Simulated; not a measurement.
**SCF log, K₂NaF₆**

We look at K₂NaF₆: a small cell with a point defect and displaced atoms (not relaxed), with 9 atoms per cell.

Method: DFT, r2SCAN, PAW, plane waves, scalar-relativistic in a development build ahead of 0.2.0.

Input file:

```yaml
crystal:
  lattice:
    - [0.000497, 4.021798, 4.024931]
    - [4.029875, -0.001647, 4.027075]
    - [4.029015, 4.023082, -0.000786]
  atoms:
    - { symbol: F, position: [0.721448, 0.222347, 0.283345] }
    - { symbol: F, position: [0.216499, 0.794851, 0.203905] }
    - { symbol: F, position: [0.250776, 0.734774, 0.815103] }
    - { symbol: F, position: [0.789102, 0.224394, 0.794842] }
    - { symbol: F, position: [0.234785, 0.241742, 0.782869] }
    - { symbol: F, position: [0.783826, 0.804269, 0.240204] }
    - { symbol: K, position: [0.30537, 0.249311, 0.215709] }
    - { symbol: K, position: [0.731929, 0.734618, 0.754293] }
    - { symbol: Na, position: [0.476389, 0.551742, 0.491412] }
hamiltonian:
  xc: r2scan
  pseudopotentials: { kind: paw }
basis:
  ecutwfc: 500
kpoints:
  mp_grid: { grid: [3, 3, 3] }
scf:
  occupations: { method: gaussian, width: 0.03 }
  lower_state_search: "off"
  algorithm: density_mixing
  max_iter: 50
  mixing: { algorithm: anderson, ndim: 8, beta: 1.0, preconditioner: none }
output:
  forces: true
  stress: true
```

The run was started with:
```sh
dft run input.yaml --threads 2 --pin off --max-ram 5120MiB --backend cpu --events-out ev --progress --plain --runs-dir out
```

What the program printed (shortened):

```
Pseudopotentials: kind: paw
Pseudopotential: F, paw, valence charge 7, recommended cutoff 500 eV (meta_gga), F.paw
Pseudopotential: K, paw, valence charge 9, recommended cutoff 500 eV (meta_gga), K.paw
Pseudopotential: Na, paw, valence charge 9, recommended cutoff 500 eV (meta_gga), Na.paw
Functional definition: r2SCAN
Crystal: 9 atoms, lattice volume = 130.540 Å³
Basis set: ecut = 500 eV, 3287 PW (Γ), exchange–correlation on 180×180×180 points (64 copies of the dense FFT grid, shifted against one another)
Bands: 44, of which v1, the nominal top of the filled ones, is band 35 counted from 1 (34 counted from 0)
Symmetry: 1 space group operations
Space group: P1 (ITA 1), of the structure as read, at distance tolerance 5.1e-5 Å
k-points: 14 of 27 (time reversal used)
Non-local potential: F, projectors of the file, l = 0: 2, l = 1: 2, l = 2: 1
Non-local potential: K, projectors of the file, l = 0: 3, l = 1: 2, l = 2: 2
Non-local potential: Na, projectors of the file, l = 0: 3, l = 1: 2, l = 2: 1
PAW frozen core: F, regenerated for the run's functional (the file was generated under x = pbe(κ = 0.804, μ = 0.2195149727645171), c = pbe(β = 0.06672455060314922))
PAW frozen core: K, regenerated for the run's functional (the file was generated under x = pbe(κ = 0.804, μ = 0.2195149727645171), c = pbe(β = 0.06672455060314922))
PAW frozen core: Na, regenerated for the run's functional (the file was generated under x = pbe(κ = 0.804, μ = 0.2195149727645171), c = pbe(β = 0.06672455060314922))
Initial density: superposition of atomic densities (neutral atoms: chi_scale 0, normalization atom), corrected by the library's trained network
Initial wavefunctions: pseudopotential atomic-orbital guess
Functional: x = r2scan, c = r2scan; τ floored in thin density (d = 2e-4 eV/Å³)
SCF iter   1: F=-9428.595300 eV  HF=-9428.807394 eV  |F-HF|=2.12e-1  |Δ(HF+E_count)|=         —  Δρ=2.56e-2  dr2=3.98e-1  dr2_τ=7.90e-2  ethr=1.77e-3  ⟨swp⟩=7.4  Hψ=2686  notcnv=0  defer=6
SCF iter   2: F=-9383.041404 eV  HF=-9433.347931 eV  |F-HF|=5.03e1  |Δ(HF+E_count)|=    4.54e0  Δρ=1.85e-1  dr2=5.38e1  dr2_τ=2.17e0  ethr=5.76e-4  ⟨swp⟩=3.1  Hψ=1402  notcnv=0  defer=36  κ⁻¹=1.0e0(r=1)
SCF iter   3: F=-9412.828033 eV  HF=-9430.049153 eV  |F-HF|=1.72e1  |Δ(HF+E_count)|=    3.30e0  Δρ=1.23e-1  dr2=1.89e1  dr2_τ=7.81e-1  ethr=5.76e-4  ⟨swp⟩=3.0  Hψ=1408  notcnv=0  defer=33  κ⁻¹=1.7e-1(r=2)
SCF iter   4: F=-9412.301086 eV  HF=-9429.472646 eV  |F-HF|=1.72e1  |Δ(HF+E_count)|=   5.77e-1  Δρ=1.11e-1  dr2=1.85e1  dr2_τ=7.19e-1  ethr=5.76e-4  ⟨swp⟩=3.0  Hψ=1373  notcnv=0  defer=35  κ⁻¹=5.0e-2(r=3)
SCF iter   5: F=-9424.295910 eV  HF=-9429.043230 eV  |F-HF|=4.75e0  |Δ(HF+E_count)|=   4.29e-1  Δρ=6.21e-2  dr2=5.16e0  dr2_τ=2.04e-1  ethr=5.76e-4  ⟨swp⟩=2.0  Hψ=921  notcnv=0  defer=21  κ⁻¹=2.0e-2(r=4)
automatic band count: iteration 5 solves 43 bands in place of 44: the levels show a gap, and the empty bands left out lie too high to hold charge; the band table lists the bands solved (type scf.n_extra_bands for more)
SCF iter   6: F=-9418.685178 eV  HF=-9429.302627 eV  |F-HF|=1.06e1  |Δ(HF+E_count)|=   2.59e-1  Δρ=9.07e-2  dr2=1.15e1  dr2_τ=4.51e-1  ethr=5.76e-4  ⟨swp⟩=4.6  Hψ=1415  notcnv=0  defer=21  κ⁻¹=4.0e-3(r=5)
automatic band count: iteration 6 solves 44 bands in place of 43: the levels no longer show a gap clear of their residuals, so the SCF keeps every band
SCF iter   7: F=-9422.900241 eV  HF=-9429.084726 eV  |F-HF|=6.18e0  |Δ(HF+E_count)|=   2.18e-1  Δρ=7.04e-2  dr2=6.71e0  dr2_τ=2.75e-1  ethr=5.76e-4  ⟨swp⟩=2.2  Hψ=986  notcnv=0  defer=36  κ⁻¹=5.9e-3(r=6)
SCF iter   8: F=-9425.865078 eV  HF=-9428.925061 eV  |F-HF|=3.06e0  |Δ(HF+E_count)|=   1.60e-1  Δρ=4.77e-2  dr2=3.31e0  dr2_τ=1.24e-1  ethr=5.76e-4  ⟨swp⟩=2.0  Hψ=722  notcnv=0  defer=36  κ⁻¹=2.8e-3(r=7)
[... 11 iterations left out ...]
SCF iter  20: F=-9428.862447 eV  HF=-9428.862459 eV  |F-HF|=1.23e-5  |Δ(HF+E_count)|=   1.25e-4  Δρ=1.01e-4  dr2=1.34e-5  dr2_τ=5.35e-7  ethr=2.36e-8  ⟨swp⟩=1.0  Hψ=593  notcnv=0  defer=30  κ⁻¹=6.6e-5(r=7)
SCF iter  21: F=-9428.862446 eV  HF=-9428.862459 eV  |F-HF|=1.31e-5  |Δ(HF+E_count)|=   1.24e-7  Δρ=1.09e-4  dr2=1.44e-5  dr2_τ=5.99e-7  ethr=1.94e-8  ⟨swp⟩=1.0  Hψ=586  notcnv=0  defer=30  κ⁻¹=3.7e-5(r=7)
SCF iter  22: F=-9428.862445 eV  HF=-9428.862459 eV  |F-HF|=1.41e-5  |Δ(HF+E_count)|=   8.85e-8  Δρ=1.12e-4  dr2=1.55e-5  dr2_τ=6.24e-7  ethr=1.94e-8  ⟨swp⟩=1.0  Hψ=586  notcnv=0  defer=30  κ⁻¹=4.1e-5(r=7)
SCF iter  23: F=-9428.862457 eV  HF=-9428.862459 eV  |F-HF|=1.43e-6  |Δ(HF+E_count)|=   3.89e-7  Δρ=3.54e-5  dr2=1.57e-6  dr2_τ=5.96e-8  ethr=1.94e-8  ⟨swp⟩=1.0  Hψ=586  notcnv=0  defer=30  κ⁻¹=4.2e-4(r=7)
SCF iter  24: F=-9428.862337 eV  HF=-9428.862461 eV  |F-HF|=1.24e-4  |Δ(HF+E_count)|=   2.18e-6  Δρ=3.11e-4  dr2=1.34e-4  dr2_τ=5.25e-6  ethr=2.28e-9  ⟨swp⟩=2.2  Hψ=756  notcnv=0  defer=30  κ⁻¹=6.2e-5(r=7)
SCF iter  25: F=-9428.862457 eV  HF=-9428.862459 eV  |F-HF|=1.71e-6  |Δ(HF+E_count)|=   2.19e-6  Δρ=3.71e-5  dr2=1.86e-6  dr2_τ=7.03e-8  ethr=2.28e-9  ⟨swp⟩=2.0  Hψ=726  notcnv=0  defer=30  κ⁻¹=7.3e-5(r=7)
SCF iter  26: F=-9428.862458 eV  HF=-9428.862459 eV  |F-HF|=5.35e-7  |Δ(HF+E_count)|=   1.35e-8  Δρ=2.18e-5  dr2=5.89e-7  dr2_τ=2.32e-8  ethr=2.28e-9  ⟨swp⟩=1.0  Hψ=586  notcnv=0  defer=30  κ⁻¹=1.6e-3(r=7)
SCF iter  27: F=-9428.862458 eV  HF=-9428.862459 eV  |F-HF|=7.14e-7  |Δ(HF+E_count)|=   1.46e-9  Δρ=2.30e-5  dr2=7.69e-7  dr2_τ=2.97e-8  ethr=8.54e-10  ⟨swp⟩=1.0  Hψ=586  notcnv=0  defer=30  κ⁻¹=6.9e-4(r=7)
SCF iter  28: F=-9428.862458 eV  HF=-9428.862459 eV  |F-HF|=4.92e-7  |Δ(HF+E_count)|=   1.20e-9  Δρ=1.95e-5  dr2=5.32e-7  dr2_τ=2.06e-8  ethr=8.54e-10  ⟨swp⟩=1.0  Hψ=586  notcnv=0  defer=30  κ⁻¹=4.1e-4(r=7)
SCF iter  29: F=-9428.862459 eV  HF=-9428.862459 eV  |F-HF|=7.32e-8  |Δ(HF+E_count)|=   9.44e-9  Δρ=7.65e-6  dr2=7.94e-8  dr2_τ=3.10e-9  ethr=1.45e-10  ⟨swp⟩=2.0  Hψ=1742  notcnv=0
SCF 1 converged in 29 iterations: F = -9428.862459 eV  dr2 = 7.94e-8
  greatest PAW one-centre occupation: 1.000 electrons in one spin orbital (limit 2), on the Na atom at site 8 (counted from 0), in its partial waves of l = 0
SCF converged after 29 iterations
Stability not checked: this state was not tested for a lower state beside it, because the mixer in use, unlike msr1, does not test its closes by its own steps (another_mixer; see scf.mixing.algorithm and scf.lower_state_search)
Free energy (F): -9428.862459 eV
Harris-Foulkes:  -9428.862459 eV  (|F-HF|=7.32e-8)
Internal energy: -9428.847847 eV  (E = F + TS)
E sigma→0 (E₀):  -9428.855153 eV
Entropy (-TS):   -0.014611 eV (-1.623 meV/atom)
Fermi energy:    -0.076963 eV
--- Per-component energies (eV) ---
  E_band       = -713.857891
  E_kinetic    = 1862.719549
  E_local      = -5641.350975  (includes V_loc(G=0)·N_el)
  E_nonlocal   = 580.756760
  E_hartree    = 2017.271371
  E_xc         = -775.172144
  E_vxc        = -1119.743778  (∫ρ·V_xc dr)
  E_paw        = -3055.008356  (= ΣΔE_a)
  E_vpaw       = -510.398095  (= ΣTr[D̂ρ^β])
  E_aug_tail   = 0.006120  (compensation charges beyond the density's cutoff)
  E_vtau       = 79.611018  (kinetic-family band-sum trace: ∫τ·v_τ [+ j·A + Jᵃ·Aᵃ] dr)
  E_ewald      = -4417.463187
  E_core_change = -0.606987  (= ΣΔE_core)
  E_smearing   = -0.014611  (= −TS)
  E_closure    = -0.000000  (closes the sum)
  Σ components = -9428.862459   (vs F -9428.862459, Δ=0.00e0)
--- Forces (eV/Å), atoms counted from 1 ---
  atom   1  F      0.35296601     0.20398408     0.29323728
  atom   2  F     -0.03610916     0.45695413     0.16505794
  atom   3  F     -0.09015814    -0.18146930     0.03670883
  atom   4  F     -0.25523826    -0.56412315     0.18717955
  atom   5  F     -0.02343539    -0.14740905     0.26884755
  atom   6  F     -0.12426182    -0.16988405    -0.66505857
  atom   7  K      0.45729962    -0.22925227    -0.65902061
  atom   8  K      0.24587986     0.33462250     0.41478844
  atom   9  Na    -0.52708192     0.29632585    -0.04177598
  max |Σ_I F_I| component: 2.51e-4 eV/Å
--- Stress (GPa, compression-positive) ---
        2.619334      -0.082479      -0.590379
       -0.082479       0.234481       0.099995
       -0.590377       0.099998       0.918793
  P = ⅓ Tr σ = 1.2575 GPa (12.575 kbar)
```

The run took 35 s on 2 threads of Arm Neoverse V2, with other jobs on the host, peak memory 0.72 GiB.
